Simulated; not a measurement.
# B2SbN (ordering on zincblende): the band gap by level of theory

All numbers come from a PAW code. No magnetic order. The prototype was imposed, so other structures may be more stable.

The cell is an ordered 8-atom cell of B2SbN on the zincblende lattice (Pmn2_1) (it has left that coordination); cell and atoms were relaxed with r2SCAN. It is orthorhombic, Pmn2_1 (No. 31); a = 3.308 Å, b = 6.473 Å, c = 4.348 Å in the conventional setting, 11.64 Å³ an atom. N is surrounded by 2 B at 1.53–1.55 Å; B is surrounded by 1 N at 1.53 Å and 1 Sb at 2.24 Å; Sb is surrounded by 4 B at 2.18–2.30 Å and 6 Sb at 3.26–3.31 Å; B is surrounded by 1 N at 1.55 Å and 3 Sb at 2.18–2.30 Å.

```
N B Sb
1.0
     3.30773    0.00000    0.00000
     0.00000    6.47326    0.00000
     0.00000    0.00000    4.34802
N B Sb
2 4 2
Cartesian
  0.0000 2.6624 -0.1352
  1.6539 3.8109 2.0388
  1.6539 2.7484 0.9326
  0.0000 3.7248 3.1066
  1.6539 5.2118 1.3738
  0.0000 1.2615 3.5478
  0.0000 5.5846 0.0028
  1.6539 0.8887 2.1768
```

Relaxed lattice by functional, symmetry kept:
```
functional  k mesh  a (Å)  b (Å)  c (Å)  volume (Å³/atom)
       PBE   8×4×6  3.256  6.534  4.342             11.55
    r2SCAN   8×4×6  3.308  6.473  4.348             11.64
```

On this one geometry the levels give:
```csv
level,k mesh,gap (eV),kind,edges,least direct gap (eV),rough cost
PBE,8×4×6,none (overlap 0.05),–,–,–,40 core-seconds
PBE+SOC,8×4×6,none (overlap 0.01),–,–,–,2.9 core-minutes
r2SCAN,8×4×6,none (overlap 0.02),–,–,–,60 core-seconds
```
All runs use a smearing of 0.02 eV.
Wave cutoffs: 420 eV, 500 eV (r2SCAN). Set aside, since their points miss a band edge that the other levels read or their mesh is too coarse: HSE06.
Costs come from shared machines and give only the order; PBE's includes the band path. The runs had 4 threads of Arm Neoverse V1 (shared host).

r2SCAN gives no gap: the lowest nominally empty band dips 0.02 eV below the top of the last filled one (its bottom at Y–Γ (0.50 of the way from Y), the top at Y), so the cell is a metal or semimetal at this level. With PBE+SOC the bands overlap by 0.01 eV (counted from 1, band 52 peaks at Y and band 53 bottoms out at Γ–Z (0.33 of the way from Γ)): no gap.

No level opens a gap, but no hybrid is among them, and semilocal functionals can close a real gap.

Only the levels marked +SOC include spin-orbit coupling.
